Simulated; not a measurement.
The guess for SrZrO₂ was proposed by analogy with related compounds (P4/mmm, No. 123). Its size is a guess.

```yaml
crystal:
  lattice:
    - [4.15000, 0.00000, 0.00000]
    - [0.00000, 4.15000, 0.00000]
    - [0.00000, 0.00000, 3.60000]
  atoms:
    - { symbol: Sr, position: [0.50000, 0.50000, 0.50000] }
    - { symbol: Zr, position: [0.00000, 0.00000, 0.00000] }
    - { symbol: O, position: [0.50000, 0.00000, 0.00000] }
    - { symbol: O, position: [0.00000, 0.50000, 0.00000] }
```

These are results of an electronic-structure code, DFT PBE, scalar-relativistic, plane waves, PAW, not measurements. Cutoff 420 eV, Gaussian smearing, Γ-centred meshes. Cell and atoms relax first on a coarse mesh, the cell is then made exact in the group found at 0.06 to 0.08 Å, and last on a converged mesh; the steps can't lower the symmetry of their start. No spin polarisation.

A guess keeps its type if space group and coordination stay and the shape of the cell changes little (axis ratios within about 15 %, angles within 6°); the volume may change.

Q: Does this structure survive the relaxation?

A: It keeps its type. The symmetry stays P4/mmm (No. 123). The volume per atom grows by 5.2 %, from 15.5 to 16.3 Å³. The shortest distance goes from 2.08 Å (Zr–O) to 2.11 Å (Zr–O). The ratio c/a of the conventional cell changes by a factor of 1.00. Counting neighbours within 15 % of an atom's shortest distance, the start has O 2, Sr 8, Zr 4 and the end O 2, Sr 8, Zr 4.

The last run used an 8×8×10 mesh (in the run's order of axes) for its 4-atom cell and Gaussian smearing of 0.10 eV. A structure relaxed within its symmetry needn't be a true minimum.

Wall time of the runs with 4 atoms in the input, where recorded: PBE single point, 14 s; PBE cell relaxation (2 runs), 16 s to 1.9 min each. They ran on one thread of Intel Xeon at 2.5 GHz (Skylake/Cascade Lake). Launch command: `dft run input.yaml --threads 1 --pin off --max-ram 2560MiB --backend cpu --events-out ev --progress --plain --runs-dir out`. This isn't a like-for-like benchmark. The hosts were shared with other jobs. The program was a development build.
